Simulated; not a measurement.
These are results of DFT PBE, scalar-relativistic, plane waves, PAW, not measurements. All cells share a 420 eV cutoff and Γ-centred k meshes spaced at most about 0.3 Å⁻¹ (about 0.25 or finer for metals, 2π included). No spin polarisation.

All energies are static (0 K, no zero-point motion).

Problem. Order these relaxed structures of Ca₂ZrN₂ by energy, lowest first, with the energy over the lowest of them.
A.

```
CELL_PARAMETERS angstrom
3.34085 0.00000 0.00000
-1.67043 2.89326 0.00000
0.00000 0.00000 18.19879
ATOMIC_POSITIONS crystal
Ca 0.33333 0.66667 0.89864
Ca 0.66667 0.33333 0.39864
Ca 0.33333 0.66667 0.60136
Ca 0.66667 0.33333 0.10136
Zr 0.00000 0.00000 0.25000
Zr 0.00000 0.00000 0.75000
N 0.33333 0.66667 0.17609
N 0.66667 0.33333 0.67609
N 0.33333 0.66667 0.32391
N 0.66667 0.33333 0.82391
```

B.

```
CELL_PARAMETERS angstrom
3.36423 0.00000 0.00000
-1.68211 2.91351 0.00000
0.00000 0.00000 8.89719
ATOMIC_POSITIONS crystal
Ca 0.66667 0.33333 0.69675
Ca 0.33333 0.66667 0.30325
Zr 0.00000 0.00000 0.00000
N 0.66667 0.33333 0.14063
N 0.33333 0.66667 0.85937
```

Solution. B (0 meV/atom), A (103 meV/atom). Forms: B P-3m1; A P6_3/mmc. Counting N atoms around Ca and Zr (those within 1.25 times the shortest such distance or 1.15 times the sum of covalent radii): B has Ca 3, Zr 6; A has Ca 3, Zr 6. Both come from invented guesses.

Cells relaxed within their symmetry can be saddle points. Some types were kept out of the candidates beforehand, so the set may lack a known form.
